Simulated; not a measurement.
Trial structure of AgI, not yet relaxed:

```xyz
4
Lattice="4.4325 0.0000 0.0000 0.0000 4.4785 0.0000 0.0000 0.0000 6.6926" Properties=species:S:1:pos:R:3 pbc="T T T"
Ag    0.0000    0.0000    6.5101
Ag    2.2163    2.2392    0.1825
I     0.0000    2.2392    4.4918
I     2.2163    0.0000    2.2008
```

Level of theory: DFT PBE, scalar-relativistic, plane waves, PAW. Cutoff 420 eV; k points 4×4×4 on the computed 4-atom cell (Γ-centred); Gaussian smearing, width 0.10 eV; no spin polarisation.

The zero of energy is the elements' standard structures at the same level; no fitted shifts are applied.

Q: How far from equilibrium is it?

A: The pressure is -2.9 GPa (the mean over three directions, positive in compression), the largest force is 1.41 eV/Å, and the energy is −0.11 eV/atom against the elements. The shortest distance is 3.01 Å.

Q: How much does it gain on relaxing, and where does it end?

A: Relaxing gains about 0.14 eV/atom in 14 ionic steps and ends at −0.253 eV/atom on the finer mesh. The symmetry goes from Pmmn (No. 59) to P4/nmm (No. 129). The end has the anti-litharge type. The volume per atom grows by 14.2 %, from 33.2 to 37.9 Å³. The shortest distance goes from 3.01 Å (Ag–I) to 2.92 Å (Ag–I). Conventional cell: a = 4.532 Å, c = 7.386 Å. Ag is surrounded by 4 I at 2.92 Å and 4 Ag at 3.20 Å; around I lie 4 Ag at 2.92 Å.

The last run used a 6×6×4 mesh (in the run's order of axes) for its 4-atom cell and Gaussian smearing of 0.02 eV. The end has Pmmn (No. 59) at a tolerance of 0.01 Å; the cell shown is made exact in the group found at 0.02 Å. Weakly bound directions are ill-defined at this level, which has no dispersion term. These runs have no spin–orbit coupling, which can matter for I. The reference form of I is held partly by dispersion forces, which this level lacks. The relaxation can't lower the symmetry of the start. A structure relaxed within its symmetry needn't be a true minimum.

Wall time of the runs with 4 atoms in the input, where recorded: PBE single point, 6.7 s; PBE cell relaxation (2 runs), 50 s to 2.1 min each. They ran on one thread of Intel Xeon at 2.7 GHz. Launch command: `dft run input.yaml --threads 1 --pin off --max-ram 2560MiB --backend cpu --events-out ev --progress --plain --runs-dir out`. This isn't a like-for-like benchmark. The hosts were shared with other jobs. The program was a development build.
